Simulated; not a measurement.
**H2Os: before and after**

The calculation used DFT PBE, scalar-relativistic, plane waves, PAW. Settings: cutoff 420 eV, Γ-centred meshes no coarser than 0.19 Å⁻¹ for metals and 0.3 Å⁻¹ for insulators (2π included), Gaussian smearing.

The start was the cuprite type (Pn-3m, No. 224), relaxed within its symmetry. A cell of 6 atoms (1 times the primitive one) was then disturbed at random, relaxed without symmetry and relaxed once more on a fine mesh. For metals, differences of a few meV/atom aren't resolved. Spin–orbit coupling is left out.

Before:

```
H Os
1.0
     3.77680    0.00000    0.00000
     0.00000    3.77680    0.00000
     0.00000    0.00000    3.77680
H Os
4 2
Cartesian
  0.9442 0.9442 0.9442
  0.9442 2.8326 2.8326
  2.8326 2.8326 0.9442
  2.8326 0.9442 2.8326
  0.0000 0.0000 0.0000
  1.8884 1.8884 1.8884
```

After:

Space group P1 (No. 1). a = 2.793 Å, b = 4.258 Å, c = 4.264 Å, α = 69.76°, β = 71.24°, γ = 71.06°
```csv
atom,site,symmetry,x,y,z
H,1a,1,0.3843,0.6729,0.7102
H,1a,1,0.9302,0.9587,0.4423
H,1a,1,0.0253,0.3468,0.7362
H,1a,1,0.4747,0.2215,0.1524
Os,1a,1,0.0613,0.9076,0.0264
Os,1a,1,0.6241,0.3926,0.4325
```

Problem. Is this a distortion of the same structure or a reconstruction, and what lowers the energy?

Solution. A reconstruction, from Pn-3m (No. 224) to P1 (No. 1). Each Os has on average 7 Os contacts in place of 14, shorter on average (3.49 → 2.83 Å).

Problem. What does it gain?

Solution. 691 meV/atom, with the volume going from 8.98 to 7.29 Å³/atom. Against the elements the energy goes from 1.16 to 0.46 eV/atom, so the compound stays hypothetical.

Cost: 4 runs of about 12 core-minutes in all, on Intel Xeon Platinum 8375C (Ice Lake) (shared hosts).